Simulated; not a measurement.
Ru, one cell by several methods

```
Ru
1.0
     0.00000    1.90541    1.90541
     1.90541    0.00000    1.90541
     1.90541    1.90541    0.00000
Ru
1
Direct
  0.00000 0.00000 0.00000
```

The conventional cell has a = 3.811 Å, b = 3.811 Å, c = 3.811 Å, α = 90.00°, β = 90.00°, γ = 90.00°. Ru (atom 1) is surrounded by 12 Ru at 2.69 Å.

The cell was built from the fcc type and relaxed in the same program, and has space group Fm-3m; it needn't be a known or the stable phase.

Methods: DFT, r2SCAN, PAW with the program's default frozen-core files, scalar-relativistic; DFT, r2SCAN, all-electron LAPW, scalar-relativistic.

For PAW: a Γ-centred 16×16×16 k mesh, Fermi–Dirac smearing of 0.05 eV, cutoff 500 eV, no spin polarisation; the PAW files were made with PBE, and the program remakes their frozen cores for this functional. LAPW targets a basis error of 0.25 meV/atom. The runs share mesh, smearing and spin set-up. Plane-wave (PAW) pressures include the program's estimate of the Pulay term.

Stress and pressure are positive in compression.

Levels count from the Fermi level.

| quantity | PAW | LAPW |
| --- | --- | --- |
| pressure (GPa) | ? | ? |
| highest filled level at W (eV) | -0.533 | -0.533 |
| lowest empty level at W (eV) | 2.253 | 2.252 |
| highest filled level at Γ (eV) | -0.183 | -0.181 |

(1) Fill in "LAPW" for the row "pressure (GPa)".

(2) Give the missing entry: row "pressure (GPa)", column "PAW".

Results:

(1) -6.33.

(2) -6.40.

Of two timed runs behind this, the shorter took 4.3 s of wall time and the longer 15 s, on one thread (processor not recorded). Launch command: `dft run input.yaml --threads 1 --pin off --max-ram 2048MiB --backend cpu --events-out ev --progress --plain --runs-dir out`. The program was a development build.
